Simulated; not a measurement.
The cell is LuSb (honeycomb monolayer); cell and atoms were relaxed with r2SCAN. In-plane lattice: a = 4.951 Å, b = 4.951 Å, γ = 120.0°; thickness between the outer nuclei 0.00 Å. Around Lu lie 3 Sb at 2.86 Å; around Sb lie 3 Lu at 2.86 Å.

```
Lu Sb
1.0
     4.95070    0.00000    0.00000
    -2.47535    4.28743    0.00000
     0.00000    0.00000   24.60000
Lu Sb
1 1
Cartesian
  0.0000 2.8583 8.2000
  2.4753 1.4291 8.2000
```
Periodic in the plane only; c spans the vacuum.

3 runs of a PAW code on this cell differ in the functional (and in the settings that go with it). Levels are in eV from each run's valence top; v1 is the last filled band, c1 the first empty one.

Run A, mean stress +0.2 N/m (compression positive):

| point | v2 | v1 | c1 | c2 |
| --- | --- | --- | --- | --- |
| Γ | -0.86 | -0.15 | 3.16 | 4.63 |
| M | -0.06 | -0.05 | 3.40 | 4.30 |
| K | -0.71 | 0.00 | 3.59 | 3.68 |

Run B, mean stress +0.3 N/m (compression positive):

| point | v2 | v1 | c1 | c2 |
| --- | --- | --- | --- | --- |
| Γ | -0.77 | -0.14 | 1.66 | 2.94 |
| M | -0.11 | 0.00 | 1.95 | 2.65 |
| K | -0.57 | -0.06 | 2.16 | 2.20 |

Run C, mean stress -1.0 N/m (compression positive):

| point | v2 | v1 | c1 | c2 |
| --- | --- | --- | --- | --- |
| Γ | -0.79 | -0.14 | 1.49 | 2.83 |
| M | -0.13 | 0.00 | 1.81 | 2.52 |
| K | -0.58 | -0.08 | 2.07 | 2.11 |

Q: Match the runs to LDA, PBE, PBE0.

A: A is PBE0, B is PBE, C is LDA. In order of the gap: LDA 1.49, PBE 1.66, PBE0 3.16 eV.

The calculation is spin-unpolarised, and the structure need not be a phase that has been made.

Spin-orbit coupling is left out, which matters wherever the heavy atoms make up the band edges.

The program warns that its thresholds are loose for a hybrid's stress.

Wall-clock times with 2 atoms in the input: LDA single point, 4.9 s on 2 threads; PBE band structure, 9.2 s on 2 threads; r2SCAN relaxation, 13 s on one NVIDIA H100 GPU, with 2 threads; PBE relaxation, 17 s on one NVIDIA H100 GPU, with 2 threads; PBE0 single point, 57 s on one NVIDIA H100 GPU, with 2 threads. They ran on 2 threads of AMD EPYC 7R13 (Zen 3), plus one NVIDIA H100 GPU for 3 of the runs. Each time covers all that its run computed. The hosts were shared with other jobs. The program was a development build.
